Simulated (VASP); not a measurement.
# GeH in VASP: further runs

One slab, GeH, is run at these levels: PBE; tasks: single point.

All numbers are computed with VASP 6.6.1; they aren't measurements. Logs are shortened: lines on timing, memory, paths and dates and some standing lists are left out, and cuts for length are marked.

## 1. The slab as given

The cell holds a slab with vacuum, 4 atoms: a = 4.012 Å, b = 4.012 Å, c = 31.372 Å, α = 90.00°, β = 90.00°, γ = 120.00°.

The cell was built by a generator and needn't be a form met in nature.

## 2. Single point, PBE

Input file INCAR:

```
SYSTEM = GeH
PREC = Accurate
ENCUT = 520
EDIFF = 1E-7
ISMEAR = 0
SIGMA = 0.01
LREAL = .FALSE.
LASPH = .TRUE.
NELM = 100
ALGO = Fast
ISIF = 2
LWAVE = .FALSE.
LCHARG = .FALSE.
LDIPOL = .TRUE.
IDIPOL = 3
DIPOL = 0.5 0.5 0.319
GGA = PE
NBANDS = 23
```

Input file KPOINTS:

```
Automatic mesh
0
G
  6 6 1
  0 0 0
```

Input file POSCAR:

```
GeH
1.0
    4.0118177241      0.0000000000      0.0000000000
   -2.0059088620      3.4743360644      0.0000000000
    0.0000000000      0.0000000000     31.3716000000
Ge H
2 2
Direct
    0.3333333333      0.6666666667      0.3304570051
    0.6666666667      0.3333333333      0.3070622799
    0.3333333333      0.6666666667      0.3793750037
    0.6666666667      0.3333333333      0.2581442813
```

Potentials or basis: VASP PAW PBE potentials, release 64 (Ge_d, H).

Launch:

```
> cat potpaw_PBE.64/Ge_d/POTCAR potpaw_PBE.64/H/POTCAR > POTCAR
> mpirun -np 1 vasp_std > vasp.out
```

OUTCAR:

```text
SYSTEM = GeH
   PREC = Accurate
   ENCUT = 520
   EDIFF = 1E-7
   ISMEAR = 0
   LREAL = .FALSE.
   LASPH = .TRUE.
   NELM = 100
   ISIF = 2
   GGA = PE

 ion  position               nearest neighbor table
   1  0.333  0.667  0.330-   3 1.53   2 2.43   2 2.43   2 2.43
   2  0.667  0.333  0.307-   4 1.53   1 2.43   1 2.43   1 2.43
   3  0.333  0.667  0.379-   1 1.53
   4  0.667  0.333  0.258-   2 1.53

  LATTYP: Found a hexagonal cell.
 ALAT       =     4.0118177241
 C/A-ratio  =     7.8197969493

  Lattice vectors:

 A1 = (   4.0118177241,   0.0000000000,   0.0000000000)
 A2 = (  -2.0059088620,   3.4743360644,   0.0000000000)
 A3 = (   0.0000000000,   0.0000000000,  31.3716000000)

Analysis of symmetry for initial positions (statically):
=====================================================================
 Subroutine PRICEL returns:
 Original cell was already a primitive cell.

 Routine SETGRP: Setting up the symmetry group for a
 hexagonal supercell.

 Subroutine GETGRP returns: Found 12 space group operations
 (whereof  6 operations were pure point group operations)
 out of a pool of 24 trial point group operations.

The static configuration has the point symmetry C_3v.
 The point group associated with its full space group is D_3d.

Analysis of symmetry for dynamics (positions and initial velocities):
=====================================================================
 Subroutine PRICEL returns:
 Original cell was already a primitive cell.

 Routine SETGRP: Setting up the symmetry group for a
 hexagonal supercell.

 Subroutine GETGRP returns: Found 12 space group operations
 (whereof  6 operations were pure point group operations)
 out of a pool of 24 trial point group operations.

The dynamic configuration has the point symmetry C_3v.
 The point group associated with its full space group is D_3d.

 Subroutine INISYM returns: Found 12 space group operations
 (whereof  6 operations are pure point group operations),
 and found     1 'primitive' translations

----------------------------------------------------------------------------------------

                                     Primitive cell

  volume of cell :     437.2700

  direct lattice vectors                    reciprocal lattice vectors
     4.011817724  0.000000000  0.000000000     0.249263568  0.143912388  0.000000000
    -2.005908862  3.474336064  0.000000000     0.000000000  0.287824776  0.000000000
     0.000000000  0.000000000 31.371600000     0.000000000  0.000000000  0.031875964

  length of vectors
     4.011817724  4.011817724 31.371600000     0.287824776  0.287824776  0.031875964

  position of ions in fractional coordinates (direct lattice)
     0.333333333  0.666666667  0.330457005
     0.666666667  0.333333333  0.307062280
     0.333333333  0.666666667  0.379375004
     0.666666667  0.333333333  0.258144281

  ion indices of the primitive-cell ions
   primitive index   ion index
                 1           1
                 2           2
                 3           3
                 4           4

----------------------------------------------------------------------------------------

 KPOINTS: Automatic mesh

Automatic generation of k-mesh.
 Grid dimensions read from file:
 generate k-points for:    6    6    1

 Generating k-lattice:

  Cartesian coordinates                     Fractional coordinates (reciprocal lattice)
     0.041543928  0.023985398  0.000000000     0.166666667 -0.000000000  0.000000000
     0.000000000  0.047970796  0.000000000     0.000000000  0.166666667  0.000000000
     0.000000000  0.000000000  0.031875964     0.000000000  0.000000000  1.000000000

  Length of vectors
     0.047970796  0.047970796  0.031875964

  Shift w.r.t. Gamma in fractional coordinates (k-lattice)
     0.000000000  0.000000000  0.000000000

 Subroutine IBZKPT returns following result:
 ===========================================

 Found      7 irreducible k-points:

 Following reciprocal coordinates:
            Coordinates               Weight
  0.000000  0.000000  0.000000      1.000000
  0.166667  0.000000  0.000000      6.000000
  0.333333  0.000000  0.000000      6.000000
  0.500000  0.000000  0.000000      3.000000
  0.166667  0.166667  0.000000      6.000000
  0.333333  0.166667  0.000000     12.000000
  0.333333  0.333333  0.000000      2.000000
   k-points           NKPTS =      7   k-points in BZ     NKDIM =      7   number of bands    NBANDS=     23
   number of dos      NEDOS =    301   number of ions     NIONS =      4
   total plane-waves  NPLWV = 216000
   dimension x,y,z NGX =    30 NGY =   30 NGZ =  240
   dimension x,y,z NGXF=    60 NGYF=   60 NGZF=  480
   ions per type =               2   2
   NGX,Y,Z   is equivalent  to a cutoff of  12.43, 12.43, 12.72 a.u.
   NGXF,Y,Z  is equivalent  to a cutoff of  24.86, 24.86, 25.44 a.u.
 SYSTEM =  GeH
   PREC   = accura    normal or accurate (medium, high low for compatibility)
   ISTART =      0    job   : 0-new  1-cont  2-samecut
   ICHARG =      2    charge: 1-file 2-atom 10-const
   ISPIN  =      1    spin polarized calculation?
   LNONCOLLINEAR =      F non collinear calculations
   LSORBIT =      F    spin-orbit coupling
   LASPH  =      T    aspherical Exc in radial PAW
   ENCUT  =  520.0 eV  38.22 Ry    6.18 a.u.   7.46  7.46 58.33*2*pi/ulx,y,z
   NELM   =    100;   NELMIN=  2; NELMDL= -5     # of ELM steps
   EDIFF  = 0.1E-06   stopping-criterion for ELM
   LREAL  =      F    real-space projection
   EDIFFG = 0.1E-05   stopping-criterion for IOM
   NSW    =      0    number of steps for IOM
   IBRION =     -1    ionic relax: 0-MD 1-quasi-New 2-CG
   NFREE  =      0    steps in history (QN), initial steepest desc. (CG)
   ISIF   =      2    stress and relaxation
   ISYM   =      2    0-nonsym 1-usesym 2-fastsym
   POTIM  = 0.5000    time-step for ionic-motion
   TEBEG  =    0.0;   TEEND  =   0.0 temperature during run
   PSTRESS=    0.0 pullay stress
   NELECT =      30.0000    total number of electrons
   NUPDOWN=      -1.0000    fix difference up-down
   EMIN   =  10.00;   EMAX   =-10.00  energy-range for DOS
   EFERMI =   0.00;   METHOD = LEGACY
   ISMEAR =     0;   SIGMA  =   0.01  broadening in eV -4-tet -1-fermi 0-gaus
   EFERMI_NEDOS =   21; number of points for ismear=-14 and -15
   IALGO  =     68    algorithm
   IMIX   =      4    mixing-type and parameters
     AMIX     =   0.40;   BMIX     =  1.00
     AMIX_MAG =   1.60;   BMIX_MAG =  1.00
  volume/ion in A,a.u.               =     109.32       737.71
  Fermi-wavevector in a.u.,A,eV,Ry     =   0.670191  1.266478  6.111141  0.449156
  Thomas-Fermi vector in A             =   1.745634
   LORBIT       =      0    0 simple, 1 ext, 2 COOP (PROOUT), +10 PAW based schemes
   GGA     = PE    functional components
   LHFCALC =     F    Hartree Fock is set to
   AEXX    =    0.0000 exact exchange contribution
   IVDW    =     0    specifies the selected vdW correction
   LEPSILON=     F    determine dielectric tensor
   LRPA    =     F    only Hartree local field effects (RPA)
 non-spin polarized calculation
 RMM-DIIS sequential band-by-band and
 Gauss-broadening in eV      SIGMA  =   0.01
  energy-cutoff  :      520.00
  volume of cell :      437.27
 maximum number of plane-waves:     11835
 NGX is ok and might be reduce to    30
   NGX = 15   NGY = 15   NGZ =117

 dipolmoment           0.000000      0.000000      0.000000 electrons x Angstroem

 number of electron      30.0000014 magnetization

 dipolmoment           0.000000      0.000000     -0.000000 electrons x Angstroem

 Free energy of the ion-electron system (eV)
  ---------------------------------------------------
  ext. energy  EPLUGINS =         0.00000000
  ---------------------------------------------------
  free energy    TOTEN  =       -15.37582735 eV

  energy without entropy =      -15.37582735  energy(sigma->0) =      -15.37582735

 E-fermi :  -3.7901     XC(G=0):  -1.6288

 val. band max:       -3.8339984614   @ k =   0.0000   0.0000   0.0000
 cond. band min:      -2.6088789108   @ k =   0.0000   0.0000   0.0000
 fundamental gap:      1.2251195506
 Fermi energy:        -3.7901353476

 k-point     1 :       0.0000    0.0000    0.0000
  band No.  band energies     occupation
      1     -27.8681      2.00000
      2     -27.8681      2.00000
      3     -27.7941      2.00000
      4     -27.7941      2.00000
      5     -27.7666      2.00000
      6     -27.7170      2.00000
[... 15 lines left out ...]
     22       1.2184      0.00000
     23       1.8045      0.00000

 k-point     2 :       0.1667    0.0000    0.0000
  band No.  band energies     occupation
      1     -27.8807      2.00000
      2     -27.8757      2.00000
      3     -27.7874      2.00000
      4     -27.7739      2.00000
      5     -27.7683      2.00000
      6     -27.7089      2.00000
[... 15 lines left out ...]
     22       1.5244      0.00000
     23       1.9689      0.00000

 k-point     3 :       0.3333    0.0000    0.0000
  band No.  band energies     occupation
      1     -27.8959      2.00000
      2     -27.8781      2.00000
      3     -27.8048      2.00000
      4     -27.7664      2.00000
      5     -27.7441      2.00000
      6     -27.6790      2.00000
[... 15 lines left out ...]
     22       2.6501      0.00000
     23       2.7406      0.00000

 k-point     4 :       0.5000    0.0000    0.0000
  band No.  band energies     occupation
      1     -27.9011      2.00000
      2     -27.8725      2.00000
      3     -27.8211      2.00000
      4     -27.7686      2.00000
      5     -27.7321      2.00000
      6     -27.6583      2.00000
[... 15 lines left out ...]
     22       3.9497      0.00000
     23       4.0504      0.00000

 k-point     5 :       0.1667    0.1667    0.0000
  band No.  band energies     occupation
      1     -27.9010      2.00000
      2     -27.8710      2.00000
      3     -27.7984      2.00000
      4     -27.7611      2.00000
      5     -27.7476      2.00000
      6     -27.6990      2.00000
[... 15 lines left out ...]
     22       2.2867      0.00000
     23       2.5018      0.00000

 k-point     6 :       0.3333    0.1667    0.0000
  band No.  band energies     occupation
      1     -27.9175      2.00000
      2     -27.8564      2.00000
      3     -27.8187      2.00000
      4     -27.7530      2.00000
      5     -27.7292      2.00000
      6     -27.6858      2.00000
[... 15 lines left out ...]
     22       3.5707      0.00000
     23       3.7039      0.00000

 k-point     7 :       0.3333    0.3333    0.0000
  band No.  band energies     occupation
      1     -27.9299      2.00000
      2     -27.8337      2.00000
      3     -27.8337      2.00000
      4     -27.7193      2.00000
      5     -27.7193      2.00000
      6     -27.7157      2.00000
[... 15 lines left out ...]
     22       4.0302      0.00000
     23       4.0302      0.00000

------------------------ aborting loop because EDIFF is reached ----------------------------------------

 vacuum level on the upper side and lower side of the slab       (xc-potential included)        -0.006        -0.006

  FORCE on cell =-STRESS in cart. coord.  units (eV):
  Direction    XX          YY          ZZ          XY          YZ          ZX
  --------------------------------------------------------------------------------------
  -------------------------------------------------------------------------------------
  Total        0.8402773      0.8402773      0.7587934      0.0000000      0.0000000     -0.0000000
  in kB        3.0788146      3.0788146      2.7802538      0.0000000      0.0000000     -0.0000000
  external PRESSURE =       2.9792943 kB  Pullay stress =       0.0000000 kB

 VOLUME and BASIS-vectors are now :
 -----------------------------------------------------------------------------
  energy-cutoff  :      520.00
  volume of cell :      437.27
      direct lattice vectors                 reciprocal lattice vectors
     4.011817724  0.000000000  0.000000000     0.249263568  0.143912388  0.000000000
    -2.005908862  3.474336064  0.000000000     0.000000000  0.287824776  0.000000000
     0.000000000  0.000000000 31.371600000     0.000000000  0.000000000  0.031875964

 POSITION                                       TOTAL-FORCE (eV/Angst)
 -----------------------------------------------------------------------------------
     -0.00000      2.31622     10.36696        -0.000000      0.000000     -0.037980
      2.00591      1.15811      9.63304         0.000000      0.000000      0.037980
     -0.00000      2.31622     11.90160        -0.000000      0.000000      0.215783
      2.00591      1.15811      8.09840         0.000000     -0.000000     -0.215783
 -----------------------------------------------------------------------------------
    total drift:                                0.000000      0.000000     -0.000014

  FREE ENERGIE OF THE ION-ELECTRON SYSTEM (eV)
  ---------------------------------------------------
  free  energy   TOTEN  =       -15.3758273510 eV

  energy  without entropy=      -15.3758273510  energy(sigma->0) =      -15.37582735

 vacuum level on the upper side and lower side of the slab         1.014         1.014
```

Run time: 79 s. Hardware: 1 thread of AMD EPYC 9R45 (Zen 5), shared host; peak memory 0.48 GiB.

Results:

```yaml
Free_energy: -15.3758 eV
Largest_force: 0.216 eV/Å
Band_gap_on_the_k_mesh: 1.23 eV, direct
```

Forces in eV/Å, atoms in the order of the input:
```
Ge   0.000  0.000 -0.038
Ge   0.000  0.000  0.038
H    0.000  0.000  0.216
H    0.000  0.000 -0.216
```

A hybrid or GW would open this gap; PBE tends to underestimate it.

(Part 1 of 2 ends here.)
